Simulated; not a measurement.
GdBi (zincblende structure)

Method: r²SCAN, scalar-relativistic; collinear spin; PAW, 500 eV, Γ-centred 8×8×4 mesh, 0.05 eV Gaussian smearing. The datasets are the program's generated set soft_2.

```cif
data_structure
_symmetry_space_group_name_H-M 'F-43m'
_symmetry_Int_Tables_number 216
_cell_length_a 7.1131
_cell_length_b 7.1131
_cell_length_c 7.1131
_cell_angle_alpha 90.000
_cell_angle_beta 90.000
_cell_angle_gamma 90.000
_cell_volume 359.89
loop_
_atom_site_label
_atom_site_type_symbol
_atom_site_symmetry_multiplicity
_atom_site_Wyckoff_symbol
_atom_site_fract_x
_atom_site_fract_y
_atom_site_fract_z
_atom_site_occupancy
Gd1 Gd 4 a 0.00000 0.00000 0.00000 1
Bi1 Bi 4 d 0.25000 0.25000 0.75000 1
```

This is a trial structure: such lanthanide and actinide compounds mostly take the rock-salt structure.

The cell is relaxed to zero pressure at this level.

The run used a cell of 4 atoms, which holds the magnetic order; mesh and cell moment refer to it.

```json
{
  "Volume": "44.99 Å³/atom",
  "Band gap": "1.42 eV",
  "Smallest direct gap": "1.42 eV (over both spins)",
  "Magnetic state": "antiferromagnetic",
  "Site spin moments": "Gd 7.12, -7.12 μB",
  "Spin moment of the cell": "0.00 μB",
  "Bader charges": "Gd 1.60; Bi -1.60 e",
  "Formation energy from the elements (0 K, uncorrected)": "-0.55 eV/atom",
  "Bulk modulus (Birch–Murnaghan)": "35 GPa",
  "Pressure derivative B0′": "4.1"
}
```

Q: Estimate the f electrons (orthogonalised atomic orbitals) at this level of theory (r²SCAN).

A: Gd 7.05.

Hund's first rule gives Gd³⁺ with 7 f electrons 7 unpaired spins, a spin moment of 7 μB; the run has 7.12 μB on Gd (atomic spheres) and 7.05 f electrons on orthogonalised orbitals. The moment is close to the ion's, so in this run the shell is localised and nearly fully polarised.

Bader charges against formal ones: Gd +1.60 (+3), Bi −1.60 (−3). The cations give up 53 % of the formal charge; Bader charges stay under formal ones because the anions' density reaches into the cations' basins, the more so the higher the formal charge and the softer the anion.

Semilocal functionals without a U place occupied f levels too high and empty ones too low, so gaps that touch them come out too small. Spin–orbit coupling, which matters for such heavy elements, is left out. The run wasn't fully tested for a lower electronic state. Site moments are of spin, integrated over atomic spheres.

Time and hardware: 6 of the runs behind this (inputs of 4 atoms) took 74 s to 4.3 min of wall time each (median 94 s), on 2 threads of AMD EPYC 7R13 (Zen 3). Launch command: `dft run input.yaml --threads 2 --pin off --max-ram 2662MiB --backend cpu --events-out ev --progress --plain --runs-dir out`. The hosts were shared, so the times are rough. The program was a development build.
